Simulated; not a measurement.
Input file:

```yaml
crystal:
  lattice:
    - [3.8485468634, 0.0, 0.0]
    - [-1.9242734317, 3.3329393513, 0.0]
    - [0.0, 0.0, 32.0]
  atoms:
    - { symbol: Lu, position: [0.0, 0.0, 0.5023530785], spin: 0.18 }
    - { symbol: Br, position: [0.3333333333, 0.6666666667, 0.5578125766] }
    - { symbol: I, position: [0.6666666667, 0.3333333333, 0.4398343449] }
  periodic: [true, true, false]
basis:
  ecutwfc: 420
kpoints:
  mp_grid: { grid: [12, 12, 1] }
hamiltonian:
  xc: pbe
  dispersion: d3bj
scf:
  occupations: { method: gaussian, width: 0.1 }
  lower_state_search: "off"
output:
  forces: true
  stress: true
  eigenvalues: true
  populations: true
magnetization:
  spin_polarized: true
relax:
  adjacent_minimum: "off"
  f_tol: 0.005
  max_steps: 80
  cell: { stress_2d_tol: 0.02 }
```

Command:
```bash
dft run input.yaml --threads 4 --pin off --max-ram 10240MiB --backend cpu --events-out ev --progress --plain --runs-dir out
```

Computed with DFT PBE+D3(BJ), scalar-relativistic, plane waves, PAW.

Part of what the program printed, abridged:

```
Lu: projections on atomic orbitals take those of the free atom [Kr 4d10] 4f14 5s2 5p6 5d1 6s2, of charge +0.00 (hamiltonian.pseudopotentials.projection_atoms); the dataset's partial waves leave at most 5.1e-5 of an orbital's norm unspanned inside its sphere
Pseudopotentials: kind: paw
Pseudopotential: Lu, paw, valence charge 25, recommended cutoff 420 eV (normal)
Pseudopotential: Br, paw, valence charge 7, recommended cutoff 420 eV (normal)
Pseudopotential: I, paw, valence charge 17, recommended cutoff 420 eV (normal)
Functional definition: PBE
Crystal: 3 atoms, lattice volume = 410.463 Å³
Basis set: ecut = 420 eV, 8027 PW (Γ), exchange–correlation on 54×54×432 points (8 copies of the dense FFT grid, shifted against one another)
Bands: 30, of which v1, the nominal top of the filled ones, is band 25 counted from 1 (24 counted from 0)
Symmetry: 6 space group operations
Space group: P3m1 (ITA 156), of the structure as read, at distance tolerance 7.4e-5 Å
Magnetic group: BNS 156.49 (UNI 1279), of the structure as read, at distance tolerance 7.4e-5 Å
k-points: 19 of 144 (time reversal used)
Initial density: superposition of atomic densities (neutral atoms: chi_scale 0, normalization atom)
Starting moments: Σ|m| = 0.18 μB on 1 of 3 sites
Initial wavefunctions: pseudopotential atomic-orbital guess
Functional: x = pbe(κ = 0.804, μ = 0.21951497), c = pbe(β = 0.06672455)
SCF iter   1: F=—  HF=-25033.065744 eV  |F-HF|=—  |Δ(HF+E_count)|=         —  Δρ=5.36e-3 (↑5.36e-3 ↓4.66e-3)  dr2=6.42e-1  dr2_m=3.60e-2  M=0.020 μB ∫|m|=0.023 μB  β_m=0.30  ethr=1.24e-3  ⟨swp⟩=1.2  Hψ=9684  notcnv=0
spin=Collinear: LDOS preconditioning applied to the charge; magnetization (m = ρ↑ − ρ↓) channel mixes plain (no charge-response kernel on spin).
SCF iter   2: F=—  HF=-25032.962422 eV  |F-HF|=—  |Δ(HF+E_count)|=   1.03e-1  Δρ=3.57e-3 (↑3.57e-3 ↓3.13e-3)  dr2=2.06e-1  dr2_m=1.79e-2  M=0.019 μB ∫|m|=0.022 μB  β_m=0.30  ethr=1.24e-3  ⟨swp⟩=2.9  Hψ=1611  notcnv=0
   ...
Free energy (F): -25032.945105 eV
Harris-Foulkes:  -25032.945105 eV  (|F-HF|=9.93e-10)
Internal energy: -25032.938158 eV  (E = F + TS)
E sigma→0 (E₀):  -25032.941632 eV
Entropy (-TS):   -0.006947 eV (-2.316 meV/atom)
Fermi energy:    -3.015349 eV
--- Per-component energies (eV) ---
  E_band       = -1118.455708
  E_kinetic    = 743.539922
  E_local      = -116845.660954  (includes V_loc(G=0)·N_el)
  E_nonlocal   = 555.887513
  E_hartree    = 57497.607879
  E_xc         = -611.803163
  E_vxc        = -491.993388  (∫ρ·V_xc dr)
  E_paw        = -14437.198652  (= ΣΔE_a)
  E_vpaw       = -75.444716  (= ΣTr[D̂ρ^β])
  E_aug_tail   = 0.000050  (compensation charges beyond the density's cutoff)
  E_ewald      = 48065.420360
  E_disp       = -0.731113  (pairwise vdW)
  E_smearing   = -0.006947  (= −TS)
--- Forces (eV/Å), atoms counted from 1 ---
  atom   1  Lu     0.00000000     0.00000000    -0.00061743
  atom   2  Br     0.00000000     0.00000000    -0.00018905
  atom   3  I      0.00000000     0.00000000     0.00080635
--- 2D stress c σ (N/m, compression-positive) ---
        0.003835       0.000000       0.000000
        0.000000       0.003835       0.000000
        0.000000       0.000000       0.000000
  P = ½ c Tr σ = 0.0038 N/m
--- Band table (eV; the first three rows and the last of 38) ---
  k-point 0 ↑: bands = ["-60.5616", "-49.9850", "-49.9814", "-49.9814", "-49.9519", "-49.9519", "-31.3239", "-31.2334", "-31.2334", "-20.5291", "-18.2013", "-9.9604", "-9.4259", "-9.3885", "-9.3885", "-9.3196", "-9.3064", "-9.3064", "-9.2900", "-7.8016", "-7.7719", "-7.7719", "-6.0489", "-6.0489", "-2.9340", "-2.0081 (-2.0081°)", "-2.0081 (-2.0081°)", "-1.8803 (-1.8803°)", "-0.5765", "-0.3851"]
  k-point 1 ↑: bands = ["-60.5614", "-49.9850", "-49.9815", "-49.9814", "-49.9519", "-49.9518", "-31.3213", "-31.2435", "-31.2356", "-20.5070", "-18.1637", "-9.8929", "-9.4211", "-9.3923", "-9.3866", "-9.3182", "-9.3071", "-9.3049", "-9.2936", "-8.0978", "-7.7882", "-7.6244", "-6.4095", "-6.1326", "-2.8792", "-2.1582", "-1.8805 (-1.8805°)", "-1.5676 (-1.5676°)", "-0.7903", "-0.3455"]
  k-point 2 ↑: bands = ["-60.5606", "-49.9847", "-49.9816", "-49.9815", "-49.9519", "-49.9513", "-31.3143", "-31.2709", "-31.2416", "-20.4472", "-18.0563", "-9.7174", "-9.4151", "-9.3951", "-9.3816", "-9.3146", "-9.3087", "-9.3028", "-9.2967", "-8.4811", "-7.8383", "-7.6694", "-7.1489", "-6.3347", "-2.8745", "-2.3080", "-1.5432 (-1.5432°)", "-1.1940 (-1.1940°)", "-0.5619", "-0.2190"]
  k-point 18 ↓: bands = ["-60.5572", "-49.9837", "-49.9819", "-49.9818", "-49.9505", "-49.9505", "-31.3381", "-31.3324", "-31.2799", "-20.1666", "-17.4323", "-9.5521", "-9.4368", "-9.3644", "-9.3393", "-9.3284", "-9.3225", "-9.2969", "-9.1931", "-9.1125", "-8.8334", "-8.4368", "-8.3895", "-7.8600", "-1.9292", "-1.8760", "-1.1327", "0.1660", "0.1704", "0.6271"]
  ° read free of the cell's end (the report's vacuum.weakly_bound_levels)
--- Relaxed structure (4 steps of the walk, 4 accepted, 1 SCFs on fresh bases) ---
  F+E_penalty+E_count = -25032.94510522 eV   max|allowed force component| = 8.064e-4 eV/Å   (the final SCF, on the basis selected at the relaxed cell)
  cell:  # Å, volume = 416.5259 Å³
    - [3.87686540, 0.0, -5.42470325e-128]
    - [-1.93843270, 3.35746392, -5.20178256e-128]
    - [-4.51054671e-127, -7.59846691e-127, 32.0]
  atoms:
    - { symbol: Lu, position: [0.0, 0.0, 0.50237962] }
    - { symbol: Br, position: [0.33333333, 0.66666666, 0.55661260] }
    - { symbol: I, position: [0.66666666, 0.33333333, 0.44100776] }
--- Löwdin populations: 3 sites ---
  site symbol       q [e]    m [muB]
     0     Lu     24.8636     0.0000
     1     Br      7.0455     0.0000
     2      I     16.9526     0.0000
  spilling = 0.002823 (of n_electrons = 49.000000)
```

The relaxation met its thresholds.

The run took 94 s on 4 threads of Arm Neoverse V1 (shared host), peak memory 0.98 GiB.

Spin-orbit coupling is left out, which matters for the bands of heavy elements. The sheet is a generated trial structure of the 1T type, which may not exist.
